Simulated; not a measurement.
An ordered 4-atom cell of ScAlN₂ on the rocksalt lattice (P4/mmm) (r2SCAN geometry), in the program:

```cif
data_structure
_symmetry_space_group_name_H-M 'P4/mmm'
_symmetry_Int_Tables_number 123
_cell_length_a 3.0446
_cell_length_b 3.0446
_cell_length_c 4.3190
_cell_angle_alpha 90.000
_cell_angle_beta 90.000
_cell_angle_gamma 90.000
_cell_volume 40.04
loop_
_atom_site_label
_atom_site_type_symbol
_atom_site_symmetry_multiplicity
_atom_site_Wyckoff_symbol
_atom_site_fract_x
_atom_site_fract_y
_atom_site_fract_z
_atom_site_occupancy
Sc1 Sc 1 a 0.00000 0.00000 0.00000 1
N1 N 1 b 0.00000 0.00000 0.50000 1
Al1 Al 1 d 0.50000 0.50000 0.50000 1
N2 N 1 c 0.50000 0.50000 0.00000 1
```

G0W0@PBE with 276 empty bands, a screening cutoff of 210 eV and a 4×4×4 mesh (PAW, contour deformation) gives 1.651 eV over the mesh points, from a PBE gap of 0.671 eV; it sums over 288 bands with 263 plane waves in the screening and a wave cutoff of 420 eV. G0W0 here is at a finite number of bands, screening cutoff and k mesh, not at the basis limit. These are computed values for a spin-unpolarised cell that may be hypothetical; none is a measurement.

Q: Estimate the gap with starting point r2SCAN, empty bands 150, screening cutoff 140 eV.

A: 1.823 eV (+0.172 eV), from a Kohn-Sham gap of 1.098 eV.

Q: Estimate the gap with starting point HSE06, empty bands 150, screening cutoff 140 eV.

A: 2.167 eV (+0.516 eV), from a Kohn-Sham gap of 1.854 eV.

Timing: 3 timed runs behind this (inputs of 4 atoms) took 33 to 86 s of wall time each, on 2 threads of Arm Neoverse V1. Launch command: `dft run input.yaml --threads 2 --pin off --max-ram 3686MiB --backend cpu --events-out ev --progress --plain --runs-dir out`. The hosts were shared, so the times are rough. The program was a development build.
